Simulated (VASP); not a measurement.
# GaN: convergence, charges projected on sites

GaN, F-43m (no. 216), 2 atoms in the cell. R2SCAN, site projections; PAW potentials Ga_d, N (PBE set). VASP 6.6.1.

Wanted: projected electrons within 0.01 e.

Projected electrons: the deviation is the largest of any single atom's charge.

POSCAR:
```
GaN
1.0
    0.0000000000      2.2535006075      2.2535006075
    2.2535006075      0.0000000000      2.2535006075
    2.2535006075      2.2535006075      0.0000000000
Ga N
1 1
Direct
    0.0000000000      0.0000000000      0.0000000000
    0.2500000000      0.2500000000      0.2500000000
```

The series start from Cutoff ENCUT (eV): 500; k mesh: 8 × 8 × 8; PREC: Accurate. Each series keeps the choices made before it, and each single choice may use up half of a tolerance. Times cover all steps of a run.

## Cutoff ENCUT (eV)

| Cutoff ENCUT (eV) | Projected electrons, largest deviation (e) | Time (s) |
|---|---|---|
| 300 | 0.137 | 34 |
| 400 | 0.038 | 39 |
| 500 | 0.009 | 49 |
| 700 (reference) | 0.000 | 71 |

Chosen: 700; the next looser run is off by more than half of the tolerance, so convergence isn't shown beyond this value.

## k mesh

| k mesh | Projected electrons, largest deviation (e) | Time (s) |
|---|---|---|
| 4 × 4 × 4 | 0.005 | 37 |
| 6 × 6 × 6 | 0.001 | 45 |
| 8 × 8 × 8 | 0.002 | 71 |
| 11 × 11 × 11 (reference) | 0.000 | 118 |

Chosen: 4 × 4 × 4, the loosest value from which every tighter one stays within half of the tolerance.

## PREC

| PREC | Projected electrons, largest deviation (e) | Time (s) |
|---|---|---|
| Accurate | 0.000 | 37 |
| Normal | 0.001 | 23 |
| Single | 0.001 | 27 |

Chosen: Normal, the fastest of those that stay within half of the tolerance.

## All choices together

| Input | Projected electrons, largest deviation (e) | Time (s) |
|---|---|---|
| program defaults, k points 0.5 per Å apart (naive) | 0.036 | 6.5 |
| chosen settings | 0.005 | 23 |
| reference settings throughout | 0.000 | 118 |

The chosen settings stay within the tolerance of the reference run, but the reference itself isn't shown to be converged in: Cutoff ENCUT (eV).

## The input

INCAR.step1:
```
ALGO = Normal
EDIFF = 1E-6
ENCUT = 700
ISMEAR = 0
KPAR = 2
LASPH = True
LCHARG = False
LMIXTAU = True
LREAL = False
LWAVE = True
METAGGA = R2SCAN
NBANDS = 16
NELM = 120
PREC = Normal
SIGMA = 0.02
```

INCAR.step2, as INCAR.step1 but for:
```
- ALGO = Normal
- LWAVE = True
- NELM = 120
+ ALGO = None
+ ISTART = 1
+ LORBIT = 11
+ LWAVE = False
+ NELM = 1
```

INCAR.step3, as INCAR.step2 but for:
```
- LORBIT = 11
+ LORBIT = 1
+ RWIGS = 1.220 0.710
```

KPOINTS:
```
Automatic mesh
0
Gamma
  4 4 4
  0 0 0
```

Commands (each step's output is kept before the next begins):
```
cat potpaw_PBE.64/Ga_d/POTCAR potpaw_PBE.64/N/POTCAR > POTCAR
cp INCAR.step1 INCAR
mpirun -np 2 vasp_std > vasp.out
cp INCAR.step2 INCAR
mpirun -np 2 vasp_std > vasp.out
cp INCAR.step3 INCAR
mpirun -np 2 vasp_std > vasp.out
```

Limits: no moments are computed without spin; projected charges hang on the spheres or projectors and don't add up to the electrons in the cell.

The chosen input took VASP 6.6.1 23 s on 2 cores (Intel Xeon Platinum 8259CL @ 2.50GHz (Skylake/Cascade Lake)), a shared host.
